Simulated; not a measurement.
AgF, h-MgO type, relaxed with r2SCAN, was run in a PAW code under altered settings. All numbers are computed, without spin polarisation but where a row says otherwise.

```yaml
crystal:
  lattice:
    - [4.11719, 0.00000, 0.00000]
    - [-2.05859, 3.56559, 0.00000]
    - [0.00000, 0.00000, 4.85934]
  atoms:
    - { symbol: Ag, position: [0.33333, 0.66667, 0.25000] }
    - { symbol: Ag, position: [0.66667, 0.33333, 0.75000] }
    - { symbol: F, position: [0.66667, 0.33333, 0.25000] }
    - { symbol: F, position: [0.33333, 0.66667, 0.75000] }
```

The base run's other keys:
```yaml
kpoints:
  mp_grid: { grid: [6, 6, 2] }
hamiltonian:
  xc: hse06
scf:
  occupations: { method: fermi_dirac, width: 0.02 }
  n_extra_bands: 5
```

It takes 18 iterations with 1385 plane waves at 420 eV and 14 k points, and leaves a mean stress of +2.47 GPa. The gap over this mesh is 1.691 eV.

Outcomes, with energy and stress as changes against the base:
```csv
setting,outcome,ΔF (meV/atom),Δ mean stress (GPa),gap on the mesh (eV),iterations
"PBE hybrid, exx coeff 0.75, omega 0.2078 1/Å",converged,–,-1.5,5.779,26
"PBE hybrid, exx coeff 0.1, unscreened",converged,–,+0.4,0.860,18
basis.ecutwfc: 350,"converged, warned",+45,+0.1,1.692,18
basis.ecutwfc: 80,"converged, warned",+330644,+86.2,none,19
```
A dash marks a value that wasn't obtained or can't be compared. Stress is positive in compression. The base's mesh is coarse for a hybrid, so its own values aren't converged.

- PBE hybrid, exx coeff 0.75, omega 0.2078 1/Å. That is 75 % exact exchange, screened with ω = 0.2078 1/Å, against HSE06's 25 % screened at 0.208 1/Å. The mean stress moves by -1.5 GPa and the gap on the mesh by +4.088 eV (to 5.779). Totals of different functionals aren't comparable. The program warns that on this mesh the truncation of the exchange isn't bounded, so part of the change can be an error of the mesh.
- PBE hybrid, exx coeff 0.1, unscreened. That is 10 % exact exchange, at all ranges, against HSE06's 25 % screened at 0.208 1/Å. The mean stress moves by +0.4 GPa and the gap on the mesh by -0.831 eV (to 0.860). Totals of different functionals aren't comparable.
- basis.ecutwfc: 350. 1059 plane waves in place of 1385. The free energy moves by +45 meV an atom, the mean stress by +0.1 GPa and the gap on the mesh by +0.001 eV (to 1.692). The basis is too small: these are errors of the cutoff. Warned: cutoff below recommended.
- basis.ecutwfc: 80. 109 plane waves in place of 1385. The free energy moves by +330644 meV an atom, the mean stress by +86.2 GPa (single components by up to 253.1) and the gap on the mesh by -3.176 eV (no gap is left). The basis is too small: these are errors of the cutoff. Warned: cutoff below recommended, filled band counts differ across k points.

The runs are scalar-relativistic, without spin-orbit coupling.

The stress of a hybrid is loosely converged in these runs.

The meshes of the hybrids are coarse, so their gaps aren't converged to the digits shown.

Run times: 5 timed runs behind this (inputs of 4 atoms) needed 7.6 to 37 s of wall time each (median 26 s), on 4 threads (processor not recorded). For example: HSE06 single point, 26 s. Launch command: `dft run input.yaml --threads 4 --pin off --max-ram 3686MiB --backend cpu --events-out ev --progress --plain --runs-dir out`. The program was a development build.
